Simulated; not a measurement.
**Cu started on a Ga site and Cu started on a Ga site, 5.11 Å apart on the ideal sites in spinel ZnGa2O4, 56 atoms, charge 0 (first site at 0.500, 0.500, 0.500 in fractions of the cell)**

All numbers come from an electronic-structure code (PAW, plane waves, no spin–orbit coupling) at the single k point (¼, ¼, ¼) without its symmetry partners. The atoms were relaxed with PBEsol in a fixed cell; other functionals are single points on those atoms unless said otherwise. The valence top and gap of the host come from its small cell on a dense mesh, with the band extrema sought between the mesh points, lined up by the mean potential, PBEsol gap 2.50 eV, r²SCAN gap 3.20 eV.

Relaxed structure:

```cif
data_structure
_symmetry_space_group_name_H-M 'P 1'
_symmetry_Int_Tables_number 1
_cell_length_a 8.3400
_cell_length_b 8.3400
_cell_length_c 8.3400
_cell_angle_alpha 90.000
_cell_angle_beta 90.000
_cell_angle_gamma 90.000
_cell_volume 580.10
loop_
_atom_site_label
_atom_site_type_symbol
_atom_site_fract_x
_atom_site_fract_y
_atom_site_fract_z
_atom_site_occupancy
Zn1 Zn 0.87474 0.37489 0.37407 1
Zn2 Zn 0.37503 0.87482 0.37450 1
Zn3 Zn 0.37535 0.37502 0.87446 1
Zn4 Zn 0.12520 0.12557 0.12592 1
Zn5 Zn 0.87480 0.87512 0.87446 1
Zn6 Zn 0.62531 0.62505 0.12586 1
Zn7 Zn 0.62543 0.12567 0.62620 1
Zn8 Zn 0.12549 0.62542 0.62588 1
Ga1 Ga 0.50092 0.00094 0.99996 1
Ga2 Ga 0.75057 0.00085 0.24962 1
Ga3 Ga 0.99945 0.49946 0.00037 1
Ga4 Ga 0.25009 0.75030 0.00019 1
Ga5 Ga 0.00025 0.00011 0.50018 1
Ga6 Ga 0.25098 0.25100 0.50074 1
Ga7 Ga 0.25097 0.50077 0.25096 1
Ga8 Ga 0.50136 0.25132 0.25044 1
Ga9 Ga 0.74936 0.74940 0.49961 1
Ga10 Ga 0.25012 0.00018 0.75026 1
Ga11 Ga 0.74899 0.49897 0.74984 1
Ga12 Ga 0.00017 0.75026 0.25009 1
Ga13 Ga 0.99952 0.24978 0.75080 1
Ga14 Ga 0.49960 0.74940 0.74940 1
O1 O 0.51159 0.01165 0.23900 1
O2 O 0.73864 0.23822 0.23972 1
O3 O 0.51078 0.23921 0.01217 1
O4 O 0.73892 0.01056 0.01194 1
O5 O 0.01162 0.51162 0.23916 1
O6 O 0.23868 0.73910 0.23859 1
O7 O 0.01114 0.73876 0.01141 1
O8 O 0.23905 0.51136 0.01161 1
O9 O 0.01152 0.01115 0.73864 1
O10 O 0.23860 0.23870 0.73933 1
O11 O 0.01139 0.23918 0.51162 1
O12 O 0.23922 0.01168 0.51158 1
O13 O 0.26197 0.26190 0.26168 1
O14 O 0.48889 0.48917 0.26103 1
O15 O 0.48921 0.26084 0.48890 1
O16 O 0.26076 0.48896 0.48904 1
O17 O 0.51108 0.51157 0.73926 1
O18 O 0.73847 0.73837 0.73867 1
O19 O 0.51140 0.73967 0.51143 1
O20 O 0.73943 0.51115 0.51129 1
O21 O 0.76161 0.76177 0.26104 1
O22 O 0.98922 0.98882 0.26172 1
O23 O 0.98866 0.76114 0.48877 1
O24 O 0.76122 0.98901 0.48878 1
O25 O 0.76205 0.26179 0.76062 1
O26 O 0.98868 0.48876 0.76130 1
O27 O 0.98984 0.26152 0.98840 1
O28 O 0.76114 0.48960 0.98816 1
O29 O 0.26122 0.76174 0.76177 1
O30 O 0.48875 0.98878 0.76119 1
O31 O 0.48897 0.76134 0.98872 1
O32 O 0.26157 0.98926 0.98895 1
Cu1 Cu 0.75022 0.25012 0.00016 1
Cu2 Cu 0.50011 0.50027 0.50012 1
```

Chemical potentials μ are those of reference phases of the elements at zero temperature by the same functional (the usual solids, diamond for C, grey Sn, and the molecules H2, N2, O2, F2, Cl2, Br2 and S8).

```csv
functional,E(defect) − E(host) − Σ nμ + q·E_VBM (eV),monopole (eV),alignment (eV),formation energy at E_F = VBM (eV),moment (μB),"wall time, shared host"
PBEsol,7.99,0.00,0.00,7.99,4.0,5.4 s on NVIDIA GB200 (relaxation)
```

(1) Estimate the formation energy and moment that r²SCAN gives on these atoms.

r²SCAN one-electron levels near the gap (the ten most localised at most), from the host's valence top:

```tsv
level (eV)	spin	filling	atoms sharing it	element of the atom with most weight
-0.27	up	1.00	29.9	spread
-0.15	down	1.00	28.4	spread
0.25	up	1.00	16.2	Cu
0.27	up	1.00	12.7	Cu
0.32	up	1.00	17.4	spread
0.34	up	1.00	19.3	spread
1.91	down	0.00	7.1	Cu
1.93	down	0.00	7.0	Cu
1.94	down	0.00	7.0	Cu
1.97	down	0.00	7.2	Cu
```

PBEsol tends to spread a hole over several anions where a hybrid would trap it on one, and single points on PBEsol atoms lack that distortion.

All elements are taken at their own reference at once; growth conditions shift these energies, within the limits that competing phases set.

One k point and a cell of this size can leave errors of several tenths of an eV in such numbers.

## Answers

(1) 7.60 eV at E_F = VBM, moment 4.0 μB.
